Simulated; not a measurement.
## Two states of YbN

```xyz
4
Lattice="-2.3092 4.7370 2.3534 2.3621 0.0144 2.3774 2.3785 2.4041 -0.0019" Properties=species:S:1:pos:R:3 pbc="T T T"
Yb   -0.0179    6.9075    2.4689
Yb   -0.0467    2.3956    2.2166
N     2.5124    2.3344    2.3940
N     0.0842    4.7125    2.3076
```

Method: r2SCAN; PAW, plane waves to 500 eV, 4×6×6 (shifted by 0.5, 0, 0.5 steps) mesh, methfessel-paxton occupations (width 0.0628 eV), atoms fixed.

State A: Yb1 up, Yb2 down (collinear spin). State B: Yb1 up, Yb2 up (collinear spin).

Question: Which state is lower, and how do they differ?

Answer: State B is lower by 1.2 meV an atom at zero smearing. So small a gap isn't resolved on this mesh where a state is a metal.

| state | free energy (meV/atom) | largest moment in a small sphere (μB) | net moment (μB/cell) | gap on mesh (eV) | pressure (GPa) | largest force (eV/Å) |
| --- | --- | --- | --- | --- | --- | --- |
| A | 1.2 | 0.87 | 0.03 | metal | 7.8 | 1.94 |
| B | 0.0 | 0.88 | 1.97 | metal | 7.8 | 1.95 |

Origin: a strained cell with displaced atoms, so it need not be a known compound. Caveats: semilocal functionals often miss the gap of such magnets; the k mesh is coarse if the cell is a metal; atoms or cell far from equilibrium; f shells without a U or exact exchange are poorly placed.

Timing: of two timed runs behind this (inputs of 4 atoms), the shorter took 5.1 min of wall time and the longer 7 min, on one thread (processor not recorded). The program was a development build.
